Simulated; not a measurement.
# Si(111) with SH: bands and core levels

What would XPS and angle-resolved spectra of Si(111) with SH look like?

Method: DFT, PBE, plane-wave PAW, scalar-relativistic; PAW set soft_1.

## (1) The starting structure

The cell holds 36 atoms: 8 H, 4 S and 24 Si. Cell: a = 7.679 Å, b = 7.679 Å, c = 24.924 Å, α = 90.0°, β = 90.0°, γ = 60.0°. It derives from Si. How the cell was made: terminated face; group: SH; share of top atoms: 1; rest: H; oxygen in back bonds: 0; lower face: H. Regions: ad, 8 atoms (4 S and 4 H); L1, 4 atoms (4 Si); L2, 4 atoms (4 Si); L3, 4 atoms (4 Si); mid, 4 atoms (4 Si); rest, 12 atoms (8 Si and 4 H). Vacuum lies along c.

## (2) Relaxation

The cut or typed positions aren't at rest, and spectra shift with geometry, so the relaxation comes first. 12 atoms are held to stand for the bulk. A dipole correction cancels the field between unlike faces.

input.yaml

```yaml
crystal:
  lattice:
    - [7.6791796437, 0.0, 0.0]
    - [3.8395898218, 6.6503646517, 0.0]
    - [0.0, 0.0, 24.9237769138]
  atoms:
    - { symbol: H, position: [0.169288916, 0.0, 0.719143691] }
    - { symbol: H, position: [0.669288916, 0.0, 0.719143691] }
    - { symbol: H, position: [0.169288916, 0.5, 0.719143691] }
    - { symbol: H, position: [0.669288916, 0.5, 0.719143691] }
    - { symbol: S, position: [0.0, 0.0, 0.707106992] }
    - { symbol: S, position: [0.5, 0.0, 0.707106992] }
    - { symbol: S, position: [0.0, 0.5, 0.707106992] }
    - { symbol: S, position: [0.5, 0.5, 0.707106992] }
    - { symbol: Si, position: [0.0, 0.0, 0.622448876] }
    - { symbol: Si, position: [0.5, 0.0, 0.622448876] }
    - { symbol: Si, position: [0.0, 0.5, 0.622448876] }
    - { symbol: Si, position: [0.5, 0.5, 0.622448876] }
    - { symbol: Si, position: [0.833333333, 0.333333333, 0.591002879] }
    - { symbol: Si, position: [0.333333333, 0.333333333, 0.591002879] }
    - { symbol: Si, position: [0.833333333, 0.833333333, 0.591002879] }
    - { symbol: Si, position: [0.333333333, 0.833333333, 0.591002879] }
    - { symbol: Si, position: [0.833333333, 0.333333333, 0.496664891] }
    - { symbol: Si, position: [0.333333333, 0.333333333, 0.496664891] }
    - { symbol: Si, position: [0.833333333, 0.833333333, 0.496664891] }
    - { symbol: Si, position: [0.333333333, 0.833333333, 0.496664891] }
    - { symbol: Si, position: [0.166666667, 0.166666667, 0.465218895] }
    - { symbol: Si, position: [0.666666667, 0.166666667, 0.465218895] }
    - { symbol: Si, position: [0.166666667, 0.666666667, 0.465218895] }
    - { symbol: Si, position: [0.666666667, 0.666666667, 0.465218895] }
    - { symbol: Si, position: [0.166666667, 0.166666667, 0.370880907] }
    - { symbol: Si, position: [0.666666667, 0.166666667, 0.370880907] }
    - { symbol: Si, position: [0.166666667, 0.666666667, 0.370880907] }
    - { symbol: Si, position: [0.666666667, 0.666666667, 0.370880907] }
    - { symbol: Si, position: [0.0, 0.0, 0.339434911] }
    - { symbol: Si, position: [0.5, 0.0, 0.339434911] }
    - { symbol: Si, position: [0.0, 0.5, 0.339434911] }
    - { symbol: Si, position: [0.5, 0.5, 0.339434911] }
    - { symbol: H, position: [0.0, 0.0, 0.280856309] }
    - { symbol: H, position: [0.5, 0.0, 0.280856309] }
    - { symbol: H, position: [0.0, 0.5, 0.280856309] }
    - { symbol: H, position: [0.5, 0.5, 0.280856309] }
kpoints:
  mp_grid: { grid: [3, 3, 1] }
scf:
  occupations: { method: fermi_dirac, width: 0.02 }
  n_extra_bands: 25
hamiltonian:
  xc: pbe
  pseudopotentials: { kind: paw, paw: { folder: soft_1 } }
output:
  forces: true
  write_potential: true
  volumetric_format: []
efield:
  axis: 3
  dipole_correction: true
relax:
  f_tol: 0.03
  max_steps: 70
  constraints: [{ sites: [24, 25, 26, 27, 28, 29, 30, 31, 32, 33, 34, 35] }]
```

Command:

```sh
> dft run input.yaml --threads 4 --pin off --max-ram 11264MiB --backend cpu --events-out ev --progress --plain --runs-dir out
```

Numbers of over 12 decimals in the logs are rounded to 6 here.

Output:

```text
scf.n_extra_bands = 25 over 64 filled bands (N_el = 128.0): the run solves 89 bands
Engine: dft, x86_64-unknown-linux-gnu
Pseudopotentials: kind: paw
Pseudopotential: H, paw, valence charge 1, recommended cutoff 420 eV (normal), soft_1/H.paw
Pseudopotential: S, paw, valence charge 6, recommended cutoff 420 eV (normal), soft_1/S.paw
Pseudopotential: Si, paw, valence charge 4, recommended cutoff 420 eV (normal), soft_1/Si.paw
Functional definition: PBE
  parameter kappa = 0.804
  parameter beta = 0.066725
  exchange = pbe_x(kappa = kappa, mu = beta*pi^2/3)
  correlation = pbe_c(beta = beta)
Crystal: 36 atoms, lattice volume = 1272.841 Å³
Basis set: ecut = 420 eV, 24809 PW (Γ), exchange–correlation on 108×108×360 points (8 copies of the dense FFT grid, shifted against one another)
Bands: 89, of which v1, the nominal top of the filled ones, is band 64 counted from 1 (63 counted from 0)
Symmetry: 4 space group operations
Space group: P1 (ITA 1), of the structure as read, at distance tolerance 1.1e-4 Å
k-points: 5 of 9 (time reversal used)
Non-local potential: H, projectors of the file, l = 0: 2, l = 1: 1
Non-local potential: S, projectors of the file, l = 0: 2, l = 1: 2, l = 2: 1
Non-local potential: Si, projectors of the file, l = 0: 2, l = 1: 2, l = 2: 1
PAW form: soft (Blöchl's): semilocal exchange-correlation on the pseudo side does not see the compensation charge
PAW one-centre angular grid: H, 110 points (default); XC on 64 Gauss nodes
PAW one-centre angular grid: S, 110 points (default); XC on 64 Gauss nodes
PAW one-centre angular grid: Si, 110 points (default); XC on 64 Gauss nodes
Initial density: superposition of atomic densities (neutral atoms: chi_scale 0, normalization atom)
Initial wavefunctions: pseudopotential atomic-orbital guess
Functional: x = pbe(κ = 0.804, μ = 0.219515), c = pbe(β = 0.066725)
SCF iter   1: F=—  HF=-19000.369743 eV  |F-HF|=—  |Δ(HF+E_count)|=         —  Δρ=3.84e-2  dr2=1.68e1  ethr=3.10e-3  p=-0.000 e·Å  D=-2.13e-8 V/Å  ΔV_dip=0.00 eV  dr2_dipole=2.75e-2  V_vac-E_F(+/−)=6.16/6.16 eV  ⟨swp⟩=10.8  Hψ=2981  notcnv=0  defer=9
efield: sawtooth ramp at fractional position 0.9500 (placed from the atoms, in the widest stretch of the axis that holds none; the zero of the levels goes with the place), width 0.1000; the density the first Hamiltonian is built on has a dipole p = -0.000 e·Å; the dipole correction subtracts the counter field D = -2.13e-8 V/Å, which shifts the + side's vacuum level by +0.00 eV against the − side's; the planar-averaged density in the ramp window peaks in size at 1.1e-6 e/Å³
preconditioner: auto → Resta (q_TF=auto, 1.861 Å⁻¹)  ε∞=2.9  [insulator: Δε(μ)=1.045 eV  Ē_g=8.473 eV  σ=0.020 eV  W_gap=1.00  n_scr=134 (ndim 8)  ℏωp=11.8 eV  f_vac=0.448  D(μ)=0.00/eV (n_scr^D=0)  ε∞_Penn≈2.9  vacuum switching on, ρ_ref=5.2e-3 e/Å³]
SCF iter   2: F=—  HF=-18996.844615 eV  |F-HF|=—  |Δ(HF+E_count)|=    3.53e0  Δρ=1.95e-2  dr2=4.50e0  ethr=3.10e-3  p=0.091 e·Å  D=1.30e-2 V/Å  ΔV_dip=-0.32 eV  dr2_dipole=1.72e-2  V_vac-E_F(+/−)=5.28/5.60 eV  ⟨swp⟩=3.0  Hψ=809  notcnv=0  defer=80
SCF iter   3: F=—  HF=-18995.828730 eV  |F-HF|=—  |Δ(HF+E_count)|=    1.02e0  Δρ=2.30e-3  dr2=5.49e-1  ethr=3.10e-3  p=-0.246 e·Å  D=-3.50e-2 V/Å  ΔV_dip=0.87 eV  dr2_dipole=2.30e-1  V_vac-E_F(+/−)=4.62/3.75 eV  ⟨swp⟩=3.2  Hψ=978  notcnv=0  defer=84
SCF iter   4: F=—  HF=-18995.774900 eV  |F-HF|=—  |Δ(HF+E_count)|=   5.38e-2  Δρ=1.33e-3  dr2=8.47e-2  ethr=4.29e-4  p=0.009 e·Å  D=1.24e-3 V/Å  ΔV_dip=-0.03 eV  dr2_dipole=4.81e-2  V_vac-E_F(+/−)=4.33/4.36 eV  ⟨swp⟩=3.8  Hψ=895  notcnv=0  defer=87
SCF iter   5: F=—  HF=-18995.776301 eV  |F-HF|=—  |Δ(HF+E_count)|=   1.40e-3  Δρ=6.16e-4  dr2=1.38e-2  ethr=6.62e-5  p=-0.084 e·Å  D=-1.19e-2 V/Å  ΔV_dip=0.30 eV  dr2_dipole=1.49e-5  V_vac-E_F(+/−)=4.44/4.15 eV  ⟨swp⟩=4.2  Hψ=669  notcnv=0  defer=87
SCF iter   6: F=—  HF=-18995.777707 eV  |F-HF|=—  |Δ(HF+E_count)|=   1.41e-3  Δρ=2.27e-4  dr2=1.36e-3  ethr=1.08e-5  p=-0.086 e·Å  D=-1.22e-2 V/Å  ΔV_dip=0.30 eV  dr2_dipole=2.44e-5  V_vac-E_F(+/−)=4.37/4.07 eV  ⟨swp⟩=3.2  Hψ=733  notcnv=0  defer=87
SCF iter   7: F=—  HF=-18995.778328 eV  |F-HF|=—  |Δ(HF+E_count)|=   6.21e-4  Δρ=6.83e-5  dr2=8.32e-5  ethr=1.06e-6  p=-0.090 e·Å  D=-1.28e-2 V/Å  ΔV_dip=0.32 eV  dr2_dipole=6.53e-7  V_vac-E_F(+/−)=4.37/4.05 eV  ⟨swp⟩=2.0  Hψ=599  notcnv=0  defer=87
SCF iter   8: F=-18995.778426 eV  HF=-18995.778422 eV  |F-HF|=3.33e-6  |Δ(HF+E_count)|=   9.45e-5  Δρ=1.82e-5  dr2=5.34e-6  ethr=1.76e-8  p=-0.090 e·Å  D=-1.28e-2 V/Å  ΔV_dip=0.32 eV  dr2_dipole=1.72e-7  V_vac-E_F(+/−)=4.37/4.05 eV  ⟨swp⟩=13.2  Hψ=4592  notcnv=0
SCF 1 converged in 8 iterations: F = -18995.778426 eV  dr2 = 5.34e-6
  greatest PAW one-centre occupation: 0.857 electrons in one spin orbital (limit 2), on the S atom at site 7 (counted from 0), in its partial waves of l = 0
relax step   1: F+E_penalty+E_count = -18995.77842554 eV  Δ(F+E_penalty+E_count) = +0.000e0 eV  max|allowed force component| = 9.851e-1 eV/Å  Δτ_max = 0.0000 Å  (8 SCF iters, dr2 threshold 2.25e-5 eV, accepted)
Initial density: handed on by an earlier stage of this run
Initial wavefunctions: those handed on with the density
iter 1 solved again at ethr=2.73e-4 eV; its pass at ethr=3.10e-3 eV (dr2=3.49e-1 eV) is discarded
SCF iter   1: F=—  HF=-18996.007689 eV  |F-HF|=—  |Δ(HF+E_count)|=         —  Δρ=7.22e-3  dr2=3.59e-1  ethr=2.73e-4  p=-0.090 e·Å  D=-1.28e-2 V/Å  ΔV_dip=0.32 eV  dr2_dipole=2.79e-3  V_vac-E_F(+/−)=4.35/4.03 eV  ⟨swp⟩=2.0  Hψ=2251  notcnv=0  defer=82
efield: sawtooth ramp at fractional position 0.9500 (handed on by an earlier solve), width 0.1000; the density the first Hamiltonian is built on has a dipole p = -0.090 e·Å; the dipole correction subtracts the counter field D = -1.28e-2 V/Å, which shifts the + side's vacuum level by +0.32 eV against the − side's; the planar-averaged density in the ramp window peaks in size at 2.3e-6 e/Å³
preconditioner: auto → Resta (q_TF=auto, 1.861 Å⁻¹)  ε∞=3.1  [insulator: Δε(μ)=0.788 eV  Ē_g=8.196 eV  σ=0.020 eV  W_gap=1.00  n_scr=134 (ndim 8)  ℏωp=11.8 eV  f_vac=0.467  D(μ)=0.00/eV (n_scr^D=0)  ε∞_Penn≈3.1  vacuum switching on, ρ_ref=4.9e-3 e/Å³]
SCF iter   2: F=—  HF=-18995.977813 eV  |F-HF|=—  |Δ(HF+E_count)|=   2.99e-2  Δρ=3.76e-3  dr2=9.98e-2  ethr=2.73e-4  p=-0.126 e·Å  D=-1.79e-2 V/Å  ΔV_dip=0.45 eV  dr2_dipole=4.08e-4  V_vac-E_F(+/−)=4.43/3.98 eV  ⟨swp⟩=1.0  Hψ=363  notcnv=0  defer=82
[...]
SCF iter   5: F=—  HF=-18996.264275 eV  |F-HF|=—  |Δ(HF+E_count)|=   9.63e-8  Δρ=6.90e-6  dr2=7.99e-7  ethr=2.96e-9  p=-0.131 e·Å  D=-1.87e-2 V/Å  ΔV_dip=0.47 eV  dr2_dipole=8.97e-8  V_vac-E_F(+/−)=4.47/4.00 eV  ⟨swp⟩=2.2  Hψ=686  notcnv=0  defer=80
SCF iter   6: F=-18996.264275 eV  HF=-18996.264275 eV  |F-HF|=2.91e-8  |Δ(HF+E_count)|=   1.54e-7  Δρ=2.36e-6  dr2=7.67e-8  ethr=7.81e-11  p=-0.131 e·Å  D=-1.86e-2 V/Å  ΔV_dip=0.46 eV  dr2_dipole=8.06e-10  V_vac-E_F(+/−)=4.47/4.00 eV  ⟨swp⟩=9.2  Hψ=3471  notcnv=0
SCF 7 converged in 6 iterations: F = -18996.264275 eV  dr2 = 7.67e-8
relax step   7: F+E_penalty+E_count = -18996.26427497 eV  Δ(F+E_penalty+E_count) = -7.359e-4 eV  max|allowed force component| = 1.769e-3 eV/Å  Δτ_max = 0.0124 Å  (6 SCF iters, accepted)
NSCF: frozen V_eff on 5 k-points
the band table was solved once a step of the walk had ended and its energy, with any forces and stress, was formed, with the checks that follow a solve (3155 applications of the Hamiltonian). They found nothing against the state; the energy, forces and stress were not computed again (output.eigenvalues in the input reference)
WARN: The output density's exchange-correlation potential varies sharply where the density is thin. Do not read a vacuum level from v_tot or v_xc, or from such a field of the output density. On a cell that repeats whose density bears no net charge and no dipole along the vacuum's axis use v_es (v_loc + v_h of the components); under efield.dipole_correction with no amplitude use v_es + v_field, which holds any externa [...]
SCF converged after 6 iterations
Free energy (F): -18996.264275 eV
Harris-Foulkes:  -18996.264275 eV  (|F-HF|=2.91e-8)
Internal energy: -18996.264275 eV  (E = F + TS)
E sigma→0 (E₀):  -18996.264275 eV
Fermi energy:    0.703002 eV
Dipole field:    D = -0.018627 V/Å  (p = -0.131029 e·Å, saw-weighted, corrected)
Work function:   Φ+ = 4.4674 eV   Φ− = 4.0031 eV
Levels:          The Fermi level and band energies are counted from a zero that moves with the ramp; work functions are not
--- Per-component energies (eV) ---
  E_band       = -663.931696
  E_kinetic    = 1503.660941
  E_local      = -33447.563225  (includes V_loc(G=0)·N_el)
  E_nonlocal   = 690.148190
  E_hartree    = 16117.238761
  E_xc         = -1777.479753
  E_vxc        = -1562.360991  (∫ρ·V_xc dr)
  E_paw        = -14717.532126  (= ΣΔE_a)
  E_vpaw       = -83.831870  (= ΣTr[D̂ρ^β])
  E_aug_tail   = -0.006910  (compensation charges beyond the density's cutoff)
  E_efield     = 0.001220  (sawtooth field / dipole correction)
  E_vefield    = 1.542542  (∫n·V_field dr)
  E_ewald      = 12635.268627
  E_smearing   = -0.000000  (= −TS)
  E_closure    = 0.000000  (closes the sum)
  Σ components = -18996.264275   (vs F -18996.264275, Δ=0.00e0)
--- Forces (eV/Å), atoms counted from 1 ---
  atom   1  H     -0.00093044     0.00168716     0.00062846
  atom   2  H     -0.00093044     0.00168716     0.00062846
  atom   3  H     -0.00093044     0.00168716     0.00062846
  atom   4  H     -0.00093044     0.00168716     0.00062846
  atom   5  S      0.00025287     0.00094439    -0.00176945
  atom   6  S      0.00025287     0.00094439    -0.00176945
  atom   7  S      0.00025287     0.00094439    -0.00176945
  atom   8  S      0.00025287     0.00094439    -0.00176945
  atom   9  Si    -0.00045828    -0.00129921     0.00002134
  atom  10  Si    -0.00045828    -0.00129921     0.00002134
  atom  11  Si    -0.00045828    -0.00129921     0.00002134
  atom  12  Si    -0.00045828    -0.00129921     0.00002134
  atom  13  Si     0.00115865    -0.00082419     0.00058237
  atom  14  Si     0.00115865    -0.00082419     0.00058237
  atom  15  Si     0.00115865    -0.00082419     0.00058237
  atom  16  Si     0.00115865    -0.00082419     0.00058237
  atom  17  Si    -0.00145660     0.00100599    -0.00040689
  atom  18  Si    -0.00145660     0.00100599    -0.00040689
  atom  19  Si    -0.00145660     0.00100599    -0.00040689
  atom  20  Si    -0.00145660     0.00100599    -0.00040689
  atom  21  Si     0.00029905     0.00009404    -0.00082295
  atom  22  Si     0.00029905     0.00009404    -0.00082295
  atom  23  Si     0.00029905     0.00009404    -0.00082295
  atom  24  Si     0.00029905     0.00009404    -0.00082295
  atom  25  Si     0.00064536    -0.00194583    -0.07503997
  atom  26  Si     0.00064536    -0.00194583    -0.07503997
  atom  27  Si     0.00064536    -0.00194583    -0.07503997
  atom  28  Si     0.00064536    -0.00194583    -0.07503997
  atom  29  Si     0.00015941     0.00087422     0.84930498
  atom  30  Si     0.00015941     0.00087422     0.84930498
  atom  31  Si     0.00015941     0.00087422     0.84930498
  atom  32  Si     0.00015941     0.00087422     0.84930498
  atom  33  H      0.00027610    -0.00055842    -0.77250408
  atom  34  H      0.00027610    -0.00055842    -0.77250408
  atom  35  H      0.00027610    -0.00055842    -0.77250408
  atom  36  H      0.00027610    -0.00055842    -0.77250408
  max |Σ_I F_I| component: 2.16e-4 eV/Å
--- Band table (eV; the first three rows and the last of 5) ---
  k-point 0: bands = [... 60 lower, -0.4118, -0.2082, 0.0252, 0.2914, 1.1326, 1.1333, 1.1467, 1.6425, ... 21 higher]
  k-point 1: bands = [... 60 lower, -1.0106, -0.8665, -0.6544, -0.2678, 1.2836, 1.8415, 1.9782, 2.0289, ... 21 higher]
  k-point 2: bands = [... 60 lower, -1.0119, -0.8636, -0.6539, -0.2659, 1.2856, 1.8432, 1.9730, 2.0282, ... 21 higher]
  k-point 4: bands = [... 60 lower, -1.3597, -1.0938, -0.7522, -0.7511, 2.2033, 2.4597, 2.5448, 2.5492, ... 21 higher]
--- Relaxed structure (7 steps of the walk, 7 accepted, 0 SCFs on fresh bases) ---
  F+E_penalty+E_count = -18996.26427497 eV   max|allowed force component| = 1.769e-3 eV/Å
  atoms:
    - { symbol: H, position: [0.087892, 0.084456, 0.720057] }
    - { symbol: H, position: [0.587892, 0.084456, 0.720057] }
    - { symbol: H, position: [0.087892, 0.584456, 0.720057] }
    - { symbol: H, position: [0.587892, 0.584456, 0.720057] }
    - { symbol: S, position: [-0.013804, -0.015762, 0.711086] }
    - { symbol: S, position: [0.486196, -0.015762, 0.711086] }
    - { symbol: S, position: [-0.013804, 0.484238, 0.711086] }
    - { symbol: S, position: [0.486196, 0.484238, 0.711086] }
    - { symbol: Si, position: [-0.00239771, -0.00268812, 0.624292] }
    - { symbol: Si, position: [0.497602, -0.00268812, 0.624292] }
    - { symbol: Si, position: [-0.00239771, 0.497312, 0.624292] }
    - { symbol: Si, position: [0.497602, 0.497312, 0.624292] }
    - { symbol: Si, position: [0.831037, 0.330819, 0.592593] }
    - { symbol: Si, position: [0.331037, 0.330819, 0.592593] }
    - { symbol: Si, position: [0.831037, 0.830819, 0.592593] }
    - { symbol: Si, position: [0.331037, 0.830819, 0.592593] }
    - { symbol: Si, position: [0.833687, 0.333142, 0.497665] }
    - { symbol: Si, position: [0.333687, 0.333142, 0.497665] }
    - { symbol: Si, position: [0.833687, 0.833142, 0.497665] }
    - { symbol: Si, position: [0.333687, 0.833142, 0.497665] }
    - { symbol: Si, position: [0.167006, 0.166504, 0.465606] }
    - { symbol: Si, position: [0.667006, 0.166504, 0.465606] }
    - { symbol: Si, position: [0.167006, 0.666504, 0.465606] }
    - { symbol: Si, position: [0.667006, 0.666504, 0.465606] }
    - { symbol: Si, position: [0.166667, 0.166666667, 0.370881] }
    - { symbol: Si, position: [0.666667, 0.166666667, 0.370881] }
    - { symbol: Si, position: [0.166666667, 0.666666667, 0.370881] }
    - { symbol: Si, position: [0.666666667, 0.666666667, 0.370881] }
    - { symbol: Si, position: [0.0, 0.0, 0.339435] }
    - { symbol: Si, position: [0.5, 0.0, 0.339435] }
    - { symbol: Si, position: [0.0, 0.5, 0.339435] }
    - { symbol: Si, position: [0.5, 0.5, 0.339435] }
    - { symbol: H, position: [0.0, 0.0, 0.280856309] }
    - { symbol: H, position: [0.5, 0.0, 0.280856309] }
    - { symbol: H, position: [0.0, 0.5, 0.280856309] }
    - { symbol: H, position: [0.5, 0.5, 0.280856309] }
```

The job ended after 4.3 min (4 threads of Intel Xeon at 2.50GHz (Skylake/Cascade Lake), shared host; peak memory 2.4 GiB; 11 min of CPU time).

The steps of the relaxation:

| step | energy less that of the first step (eV) | largest force component (eV/Å) |
| --- | --- | --- |
| 1 | 0.0000 | 0.9851 |
| 2 | -0.1974 | 0.8990 |
| 3 | -0.3540 | 0.7503 |
| 4 | -0.4704 | 0.0695 |
| 5 | -0.4802 | 0.0771 |
| 6 | -0.4851 | 0.0332 |
| 7 | -0.4858 | 0.0018 |

Forces are held to the 4 operations that the run works with; a distortion that breaks them can't arise in this run.

The atoms that moved most (Å):

```
atom      dx      dy     dz  length
  H1  -0.301   0.562  0.023   0.638
  H3  -0.301   0.562  0.023   0.638
  H2  -0.301   0.562  0.023   0.638
  H4  -0.301   0.562  0.023   0.638
  S5  -0.167  -0.105  0.099   0.220
  S7  -0.167  -0.105  0.099   0.220
  S8  -0.167  -0.105  0.099   0.220
  S6  -0.167  -0.105  0.099   0.220
```

Numbers from this step:

| Property | Result |
| --- | --- |
| free energy | -18996.2643 eV |
| Fermi energy | 0.7030 eV |
| symmetry operations | 4 |
| gap on the k-mesh | 0.8412 eV |
| ionisation potential, upper face | 4.879 eV |
| upper vacuum level less the lowest empty level (Kohn–Sham affinity) | 4.038 eV |
| ionisation potential, lower face | 4.415 eV |

The relaxation ends 13 meV an atom lower, with a largest force component of 0.0018 eV/Å on the free atoms.

(Continued in part 2 of 4.)

[Logs are printed without paths, hosts, clocks, repeated set-up lines and the standing remarks that a program may print on its own settings, such as how far it seeks lower states.]

[Hosts, paths, dates, database ids (printed as entryN), source tags and the programs' standing remarks are cut or masked in the printed files.]

[Maps of the electrostatic potential energy from the program leave out the sawtooth potential of an applied field or a dipole correction, so their vacuum need not be flat; work functions include it.]
